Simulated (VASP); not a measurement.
Crystal: Te2Pt.

```
CELL_PARAMETERS angstrom
-2.73301 2.73301 3.33857
2.73301 -2.73301 3.33857
2.73301 2.73301 -3.33857
ATOMIC_POSITIONS crystal
Te 0.75000 0.25000 0.50000
Te 0.25000 0.75000 0.50000
Pt 0.50000 0.50000 0.00000
```

The cell was built by a generator and needn't be a form met in nature.

```yaml
Program: VASP 6.6.1
Task: relaxation of cell and atoms
Functional: PBE
Potentials_or_basis: VASP PAW PBE potentials, release 64 (Te, Pt)
Cutoff: 520 eV
k_mesh: 5 × 5 × 5
Occupations: gaussian, width 0.15 eV
Spin: no spin polarisation
```

At the start: pressure -11.2 GPa; volume 33.25 Å³/atom.

Question: Where does the relaxation end?

Answer: Over 10 steps the energy falls by 352.8 meV/atom and the volume is 25.85 Å³/atom (-22.3 %); space group Fm-3m (No. 225, to 0.05 Å).

The path:
```
step  energy change (eV)  largest force (eV/Å)  pressure (GPa)  volume (Å³)
   1              0.0000                0.0000          -11.18        99.75
   2             -0.7117                0.0000           12.54        69.85
   3             -0.9855                0.0000            0.05        78.13
   4             -0.9856                0.0000            0.32        77.73
   5             -1.0224                0.0000            0.56        77.48
   6             -1.0374                0.0000            0.84        77.21
   7             -1.0517                0.0000            1.68        76.54
   8             -1.0316                0.0000           -2.79        80.72
   9             -1.0588                0.0000           -0.59        77.91
  10             -1.0583                0.0000            0.32        77.54
```

Final structure:
```
Te Pt
1.0
    -2.39314    2.39314    3.38470
     2.39314   -2.39314    3.38470
     2.39314    2.39314   -3.38470
Te Pt
2 1
Direct
  0.75000 0.25000 0.50000
  0.25000 0.75000 0.50000
  0.50000 0.50000 0.00000
```

Caveat: the volume moved by over 15 % at a fixed basis, so the end points are rough.

Timing: the PBE cell relaxation behind this (3 atoms in its input) took 1.9 min (wall time) on one MPI rank of Intel Xeon Platinum 8259CL (Skylake/Cascade Lake). Launch command: `mpirun -np 1 vasp_std > vasp.out`. The host was shared, so the time is rough.
